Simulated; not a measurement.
# Al: what the functional changes

Aim: hold the geometry of Al and change the functional (LDA, PBEsol, r²SCAN), with LAPW and PAW, to see how pressure and electronic structure move. Some runs scale the volume too.

Program: an electronic-structure code. Level of theory: DFT, scalar-relativistic, functionals as named in each step. These are calculated values, not measurements.

1 further run of the same task is left out (set aside as unsound or not needed).

## (1) The system as given

Symmetry: Pm-3m, No. 221, cubic system. Conventional cell: a = 2.722 Å, b = 2.722 Å, c = 2.722 Å, α = 90.00°, β = 90.00°, γ = 90.00°. Around Al (site symmetry m-3m) lie 6 Al at 2.72 Å.

As a file:

```
CELL_PARAMETERS angstrom
2.72157 0.00000 0.00000
0.00000 2.72157 0.00000
0.00000 0.00000 2.72157
ATOMIC_POSITIONS crystal
Al 0.00000 0.00000 0.00000
```

## (2) LDA, LAPW

File input.yaml:

```yaml
crystal:
  lattice:
    - [2.7215709975, 0.0, 0.0]
    - [0.0, 2.7215709975, 0.0]
    - [0.0, 0.0, 2.7215709975]
  atoms:
    - { symbol: Al, position: [0.0, 0.0, 0.0] }
kpoints:
  mp_grid: { grid: [15, 15, 15] }
  band_path:
    path:
      - [0.0, 0.0, 0.0]
      - [0.0, 0.5, 0.0]
      - [0.5, 0.5, 0.0]
      - [0.0, 0.0, 0.0]
      - [0.5, 0.5, 0.5]
      - [0.0, 0.5, 0.0]
      - [0.5, 0.5, 0.5]
      - [0.5, 0.5, 0.0]
    npoints: 5
scf:
  occupations: { method: fermi_dirac, width: 0.05 }
hamiltonian:
  xc: lda
  pseudopotentials: { kind: all_electron, lapw: { basis_error: 0.0005 } }
output:
  forces: true
  stress: true
  eigenvalues: true
```

## (3) LDA, PAW

Changes to input.yaml since step 2:

```diff
@@ -24,3 +24,3 @@
   xc: lda
-  pseudopotentials: { kind: all_electron, lapw: { basis_error: 0.0005 } }
+  pseudopotentials: { kind: paw }
 output:
@@ -29 +29,2 @@
   eigenvalues: true
+  efg: { contact_densities: true }
```

## (4) LDA, LAPW, volume × 0.96

File input.yaml:

```yaml
crystal:
  lattice:
    - [2.684788502, 0.0, 0.0]
    - [0.0, 2.684788502, 0.0]
    - [0.0, 0.0, 2.684788502]
  atoms:
    - { symbol: Al, position: [0.0, 0.0, 0.0] }
kpoints:
  mp_grid: { grid: [15, 15, 15] }
scf:
  occupations: { method: fermi_dirac, width: 0.05 }
hamiltonian:
  xc: lda
  pseudopotentials: { kind: all_electron, lapw: { basis_error: 0.0005 } }
output:
  forces: true
  stress: true
  eigenvalues: true
```

## (5) LDA, PAW, volume × 0.96

Changes to input.yaml since step 4:

```diff
@@ -13,3 +13,3 @@
   xc: lda
-  pseudopotentials: { kind: all_electron, lapw: { basis_error: 0.0005 } }
+  pseudopotentials: { kind: paw }
 output:
@@ -18 +18,2 @@
   eigenvalues: true
+  efg: { contact_densities: true }
```

## (6) PBEsol, LAPW

File input.yaml:

```yaml
crystal:
  lattice:
    - [2.7215709975, 0.0, 0.0]
    - [0.0, 2.7215709975, 0.0]
    - [0.0, 0.0, 2.7215709975]
  atoms:
    - { symbol: Al, position: [0.0, 0.0, 0.0] }
kpoints:
  mp_grid: { grid: [15, 15, 15] }
  band_path:
    path:
      - [0.0, 0.0, 0.0]
      - [0.0, 0.5, 0.0]
      - [0.5, 0.5, 0.0]
      - [0.0, 0.0, 0.0]
      - [0.5, 0.5, 0.5]
      - [0.0, 0.5, 0.0]
      - [0.5, 0.5, 0.5]
      - [0.5, 0.5, 0.0]
    npoints: 5
scf:
  occupations: { method: fermi_dirac, width: 0.05 }
hamiltonian:
  xc: pbesol
  pseudopotentials: { kind: all_electron, lapw: { basis_error: 0.0005 } }
output:
  forces: true
  stress: true
  eigenvalues: true
```

## (7) PBEsol, PAW

Changes to input.yaml since step 6:

```diff
@@ -24,3 +24,3 @@
   xc: pbesol
-  pseudopotentials: { kind: all_electron, lapw: { basis_error: 0.0005 } }
+  pseudopotentials: { kind: paw }
 output:
@@ -29 +29,2 @@
   eigenvalues: true
+  efg: { contact_densities: true }
```

## (8) PBEsol, LAPW, volume × 0.96

File input.yaml:

```yaml
crystal:
  lattice:
    - [2.684788502, 0.0, 0.0]
    - [0.0, 2.684788502, 0.0]
    - [0.0, 0.0, 2.684788502]
  atoms:
    - { symbol: Al, position: [0.0, 0.0, 0.0] }
kpoints:
  mp_grid: { grid: [15, 15, 15] }
scf:
  occupations: { method: fermi_dirac, width: 0.05 }
hamiltonian:
  xc: pbesol
  pseudopotentials: { kind: all_electron, lapw: { basis_error: 0.0005 } }
output:
  forces: true
  stress: true
  eigenvalues: true
```

## (9) PBEsol, PAW, volume × 0.96

Changes to input.yaml since step 8:

```diff
@@ -13,3 +13,3 @@
   xc: pbesol
-  pseudopotentials: { kind: all_electron, lapw: { basis_error: 0.0005 } }
+  pseudopotentials: { kind: paw }
 output:
@@ -18 +18,2 @@
   eigenvalues: true
+  efg: { contact_densities: true }
```

## (10) r²SCAN, LAPW

File input.yaml:

```yaml
crystal:
  lattice:
    - [2.7215709975, 0.0, 0.0]
    - [0.0, 2.7215709975, 0.0]
    - [0.0, 0.0, 2.7215709975]
  atoms:
    - { symbol: Al, position: [0.0, 0.0, 0.0] }
kpoints:
  mp_grid: { grid: [15, 15, 15] }
  band_path:
    path:
      - [0.0, 0.0, 0.0]
      - [0.0, 0.5, 0.0]
      - [0.5, 0.5, 0.0]
      - [0.0, 0.0, 0.0]
      - [0.5, 0.5, 0.5]
      - [0.0, 0.5, 0.0]
      - [0.5, 0.5, 0.5]
      - [0.5, 0.5, 0.0]
    npoints: 5
scf:
  occupations: { method: fermi_dirac, width: 0.05 }
hamiltonian:
  xc: r2scan
  pseudopotentials: { kind: all_electron, lapw: { basis_error: 0.0005 } }
output:
  forces: true
  stress: true
  eigenvalues: true
```

## (11) r²SCAN, PAW

Changes to input.yaml since step 10:

```diff
@@ -24,3 +24,3 @@
   xc: r2scan
-  pseudopotentials: { kind: all_electron, lapw: { basis_error: 0.0005 } }
+  pseudopotentials: { kind: paw }
 output:
@@ -29 +29,2 @@
   eigenvalues: true
+  efg: { contact_densities: true }
```

## (12) r²SCAN, LAPW, volume × 0.96

File input.yaml:

```yaml
crystal:
  lattice:
    - [2.684788502, 0.0, 0.0]
    - [0.0, 2.684788502, 0.0]
    - [0.0, 0.0, 2.684788502]
  atoms:
    - { symbol: Al, position: [0.0, 0.0, 0.0] }
kpoints:
  mp_grid: { grid: [15, 15, 15] }
scf:
  occupations: { method: fermi_dirac, width: 0.05 }
hamiltonian:
  xc: r2scan
  pseudopotentials: { kind: all_electron, lapw: { basis_error: 0.0005 } }
output:
  forces: true
  stress: true
  eigenvalues: true
```

## (13) r²SCAN, PAW, volume × 0.96

Changes to input.yaml since step 12:

```diff
@@ -13,3 +13,3 @@
   xc: r2scan
-  pseudopotentials: { kind: all_electron, lapw: { basis_error: 0.0005 } }
+  pseudopotentials: { kind: paw }
 output:
@@ -18 +18,2 @@
   eigenvalues: true
+  efg: { contact_densities: true }
```

(Steps that only read results are left out.)

What does the calculation give? Wanted: pressure, LDA; pressure, PBEsol; pressure, r²SCAN; pressure, LDA, LAPW, volume × 0.96; pressure, PBEsol, LAPW, volume × 0.96; pressure, r²SCAN, LAPW, volume × 0.96.

**Answer**, as computed:

| quantity | value |
| --- | --- |
| pressure, LDA (LAPW) | -2.48 GPa |
| pressure, PBEsol (LAPW) | -1.33 GPa |
| pressure, r²SCAN (LAPW) | -0.85 GPa |
| pressure, LDA, LAPW, volume × 0.96 | -0.18 GPa |
| pressure, PBEsol, LAPW, volume × 0.96 | 1.14 GPa |
| pressure, r²SCAN, LAPW, volume × 0.96 | 1.68 GPa |

**Reading.** At the same cell the pressure rises in the order LDA (-2.5 GPa) < PBEsol (-1.3 GPa) < r²SCAN (-0.8 GPa) (LAPW): the lower it is, the smaller the cell that the functional wants. A straight line through the two LDA volumes puts zero pressure near 19.29 Å³/atom. A straight line through the two PBEsol volumes puts zero pressure near 19.72 Å³/atom. A straight line through the two r²SCAN volumes puts zero pressure near 19.89 Å³/atom. Over the pairs set side by side here (LDA, LDA, PBEsol, PBEsol, r²SCAN, r²SCAN), PAW stays within 0.03 GPa of LAPW.

Time and hardware: 12 timed runs behind this took 1.3 to 4.7 s of wall time each (median 3.1 s), on one thread (processor not recorded). The program was a development build.
